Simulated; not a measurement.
# YbS (rocksalt): zero-pressure volume and bulk modulus with r²SCAN + D3(BJ)-ATM

What volume and stiffness does r²SCAN + D3(BJ)-ATM give for YbS (rocksalt)?

Method: DFT r²SCAN + D3(BJ)-ATM, scalar-relativistic, plane waves, PAW.

1 further run of the same task is left out (set aside as unsound or not needed).

## (1) The system as given

Symmetry: Fm-3m, No. 225, cubic system. Conventional cell: a = 5.677 Å, b = 5.677 Å, c = 5.677 Å, α = 90.00°, β = 90.00°, γ = 90.00°. Yb (site symmetry m-3m) is surrounded by 6 S at 2.84 Å. S (site symmetry m-3m) has 6 Yb at 2.84 Å as nearest neighbours.

Structure file:

```
CELL_PARAMETERS angstrom
0.00000 2.83850 2.83850
2.83850 0.00000 2.83850
2.83850 2.83850 0.00000
ATOMIC_POSITIONS crystal
Yb 0.50000 0.50000 0.50000
S 0.00000 0.00000 0.00000
```

At PBE, an earlier run found -2.80 GPa for this cell of 22.870 Å³/atom (8×8×8 mesh), a metal on this mesh.

## (2) At the given cell

The input, input.yaml:

```yaml
crystal:
  lattice:
    - [0.0, 2.838498843, 2.838498843]
    - [2.838498843, 0.0, 2.838498843]
    - [2.838498843, 2.838498843, 0.0]
  atoms:
    - { symbol: Yb, position: [0.5, 0.5, 0.5] }
    - { symbol: S, position: [0.0, 0.0, 0.0] }
basis:
  ecutwfc: 500
  ecutrho_ratio: 4
kpoints:
  mp_grid: { grid: [8, 8, 8] }
hamiltonian:
  xc: r2scan
  dispersion: d3bjatm
scf:
  occupations: { method: gaussian, width: 0.05 }
output:
  forces: true
  stress: true
  eigenvalues: true
```

On the command line:

```console
$ dft run input.yaml --threads 4 --pin off --max-ram 6144MiB --backend cpu --events-out ev --progress --plain --runs-dir out
```

The runs that follow: A step to a new volume; A step to a new volume; Volume × 0.98 of the new zero; Volume × 1.02 of the new zero; Volume × 0.96 of the new zero; Volume × 1.04 of the new zero.

**Question.** What will these runs give? Wanted: V0; B0; gap on the mesh; dispersion energy.

As calculated:

| quantity | value |
| --- | --- |
| V0 | 21.120 Å³/atom |
| B0 | 71 GPa |
| gap on the mesh | none (metal) |
| dispersion energy | -166 meV/atom |
| time in all | 10 s |

In words: r²SCAN + D3(BJ)-ATM puts the minimum at 21.12 Å³/atom, -7.7 % from the cell given, which stood at -2.8 GPa under PBE, with a bulk modulus of 71 GPa. Against the measured lattice constant a of YbS, 5.692 Å (a printed reference work, data compilation, original work of 1971), the calculated 5.528 Å is off by -2.9 %. The calculation is for 0 K without zero-point motion. Spin polarisation wasn't allowed in this run. Without a U the filled Yb 4f bands lie too high, so the metal holds for this level alone. Spin–orbit coupling is left out, though the cell holds Yb; it splits the 4f levels.

**Sources of the measured values.**

A printed reference work, data compilation, original work of 1971 reports, for a bulk crystal of YbS: lattice constant a 5.692 Å.

Timing: 8 of the runs behind this (inputs of 2 atoms) took 0.5 to 1.6 s of wall time each (median 1.4 s), on 4 threads of Arm Neoverse V2. Among them: PBE single point, 0.5 s. The hosts were shared, and the program was a development build.
